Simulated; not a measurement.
**Is this NaHF₂ structure a true minimum?**

The structure comes from a generated guess, relaxed at this level; another structure or a mixture of phases may lie lower.

Method: DFT PBE, scalar-relativistic, plane waves, PAW. Plane waves to 420 eV, a k mesh through Γ of 6×6×4 on the computed 8-atom cell and Gaussian smearing (0.02 eV); no spin polarisation.

The cell below (8 atoms, space group Cmcm (No. 63)) is relaxed within its symmetry.

```
CELL_PARAMETERS angstrom
2.57781 -3.05768 0.00000
2.57781 3.05768 0.00000
0.00000 0.00000 6.32817
ATOMIC_POSITIONS crystal
Na 0.50000 0.50000 0.50000
Na 0.50000 0.50000 0.00000
H 0.87445 0.12555 0.25000
H 0.12555 0.87445 0.75000
F 0.63850 0.91944 0.25000
F 0.36150 0.08056 0.75000
F 0.08056 0.36150 0.25000
F 0.91944 0.63850 0.75000
```

For the test it was strained at random (σ = 1.5 % a component), the atoms were moved at random (σ = 0.10 Å), and all was relaxed again on a coarse 4×4×2 mesh (in the run’s order of axes) with 0.10 eV smearing, with no symmetry imposed.

Q: Does it come back?

A: It doesn't return. The energy falls by 29 meV/atom on that mesh, the volume changes by -2.4 %, and the end has space group C2/c (No. 15) at a loose tolerance. Relaxed again on a 6×6×4 mesh with 0.02 eV smearing, the new structure lies 29 meV/atom below the first (mesh in the axes of the run's cell; the cell below is made exact in the group named). Space group C2/c (No. 15), monoclinic, a = 4.981 Å, b = 6.372 Å, c = 6.193 Å, β = 96.8°. Na has 6 F at 2.33–2.48 Å and 2 H at 2.67 Å; H is surrounded by 2 F at 1.15 Å and 2 Na at 2.67 Å; F has 1 H at 1.15 Å, 1 F at 2.29 Å and 3 Na at 2.33–2.48 Å.

```cif
data_structure
_symmetry_space_group_name_H-M 'C2/c'
_symmetry_Int_Tables_number 15
_cell_length_a 4.9806
_cell_length_b 6.3718
_cell_length_c 6.1930
_cell_angle_alpha 90.000
_cell_angle_beta 96.795
_cell_angle_gamma 90.000
_cell_volume 195.16
loop_
_atom_site_label
_atom_site_type_symbol
_atom_site_symmetry_multiplicity
_atom_site_Wyckoff_symbol
_atom_site_fract_x
_atom_site_fract_y
_atom_site_fract_z
_atom_site_occupancy
Na1 Na 4 e 0.50000 0.84194 0.25000 1
H1 H 4 a 0.00000 0.00000 0.00000 1
F1 F 8 f 0.79239 0.03088 0.05584 1
```

Wall times with 8 atoms in the input, where recorded: PBE single point, 2.1 s; PBE cell relaxation (3 runs), 40 s to 3.5 min each. They ran on one thread of Arm Neoverse V2. Launch command: `dft run input.yaml --threads 1 --pin off --max-ram 2560MiB --backend cpu --events-out ev --progress --plain --runs-dir out`. This isn't a like-for-like benchmark. The hosts were shared, and the program was a development build.
